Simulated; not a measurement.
**LiAg (CsCl type): a single-point run**

Aim: a sound single-point run of LiAg (CsCl type). The structure is shown as the input types it.

Computed with an electronic-structure code (DFT, PBEsol, PAW with the program's default frozen-core files, scalar-relativistic (as first typed), unless a step's input says otherwise).

1 further run of the same task is left out (set aside as unsound or not needed).

**1. The system as given**

The structure is cubic, space group Pm-3m (No. 221). Conventional cell: a = 2.887 Å, b = 2.887 Å, c = 2.887 Å, α = 90.00°, β = 90.00°, γ = 90.00°. Li (site symmetry m-3m) has 8 Ag at 2.50 Å as nearest neighbours. Around Ag (site symmetry m-3m) lie 8 Li at 2.50 Å.

Structure file:

```cif
data_structure
_symmetry_space_group_name_H-M 'Pm-3m'
_symmetry_Int_Tables_number 221
_cell_length_a 2.8869
_cell_length_b 2.8869
_cell_length_c 2.8869
_cell_angle_alpha 90.000
_cell_angle_beta 90.000
_cell_angle_gamma 90.000
_cell_volume 24.06
loop_
_atom_site_label
_atom_site_type_symbol
_atom_site_symmetry_multiplicity
_atom_site_Wyckoff_symbol
_atom_site_fract_x
_atom_site_fract_y
_atom_site_fract_z
_atom_site_occupancy
Li1 Li 1 a 0.00000 0.00000 0.00000 1
Ag1 Ag 1 b 0.50000 0.50000 0.50000 1
```

**2. The calculation**

The input, input.yaml:

```yaml
crystal:
  lattice:
    - [2.8868980576, 0.0, 0.0]
    - [0.0, 2.8868980576, 0.0]
    - [0.0, 0.0, 2.8868980576]
  atoms:
    - { symbol: Li, position: [0.0, 0.0, 0.0] }
    - { symbol: Ag, position: [0.5, 0.5, 0.5] }
kpoints:
  mp_grid: { grid: [13, 13, 13] }
  band_path:
    path:
      - [0.0, 0.0, 0.0]
      - [0.0, 0.5, 0.0]
      - [0.5, 0.5, 0.0]
      - [0.0, 0.0, 0.0]
      - [0.5, 0.5, 0.5]
      - [0.0, 0.5, 0.0]
      - [0.5, 0.5, 0.5]
      - [0.5, 0.5, 0.0]
    npoints: 14
scf:
  occupations: { method: fixed }
  max_iter: 75
hamiltonian:
  xc: pbesol
  pseudopotentials: { kind: paw }
output:
  forces: true
  stress: true
  eigenvalues: true
  populations: true
```

The run is started by

```
dft run input.yaml --threads 1 --pin off --max-ram 2048MiB --backend cpu --events-out ev --progress --plain --runs-dir out
```

**Question.** How will this run end, and is anything wrong with its input?

The run converged and reported no error, with warnings (band overlap at count, metallic iterate). It gives a pressure of 20 GPa, which is large; a structure far from rest gives such values too, whatever the setting.

The suspect setting: scf.occupations.method is fixed; scf.occupations.width is missing. What could go wrong: fixed occupations where they can't hold. It still converged here, which does not make the setting sound.

Run again and compare: set scf.occupations.method to fermi_dirac and scf.occupations.width to 0.05.

Of two timed runs behind this (inputs of 2 atoms), the shorter took 2 s of wall time and the longer 11 s, on one thread of Arm Neoverse V2. The hosts were shared with other jobs. The program was a development build.
